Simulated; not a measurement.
# Electric field gradients in Ga₂PN

Theory: DFT PBEsol, scalar-relativistic, plane waves, PAW. Plane waves to 420 eV; Γ-centred k mesh 12×12×12; Fermi-Dirac smearing of 0.15 eV. No spin polarisation.

Equilibrium structure at this level:
```
CELL_PARAMETERS angstrom
1.75426 1.01283 5.83517
-1.75426 1.01283 5.83517
0.00000 -2.02565 5.83517
ATOMIC_POSITIONS crystal
Ga 0.01089 0.01089 0.01089
Ga 0.48692 0.48692 0.48692
P 0.87674 0.87674 0.87674
N 0.37545 0.37545 0.37545
```

The cell was built by swapping an element in a database structure (itself possibly hypothetical) and relaxing; it need not be the stable form of this composition. In a metal these results depend on the k mesh and the smearing. Spin polarisation was left out, and a magnetic state may lie lower. A semilocal functional can close a gap that the real compound has.

Give V_zz (10²¹ V/m²) and the asymmetry η at each distinct site.

## Answers

| atom | V_zz | η |
| --- | --- | --- |
| Ga (atom 1) | -0.818 | 0.00 |
| Ga (atom 2) | -0.803 | 0.00 |
| P (atom 3) | 3.36 | 0.00 |
| N (atom 4) | -1.79 | 0.00 |

Cost: 1 run of about 0.32 core-minutes, on Arm Neoverse V2 (shared hosts).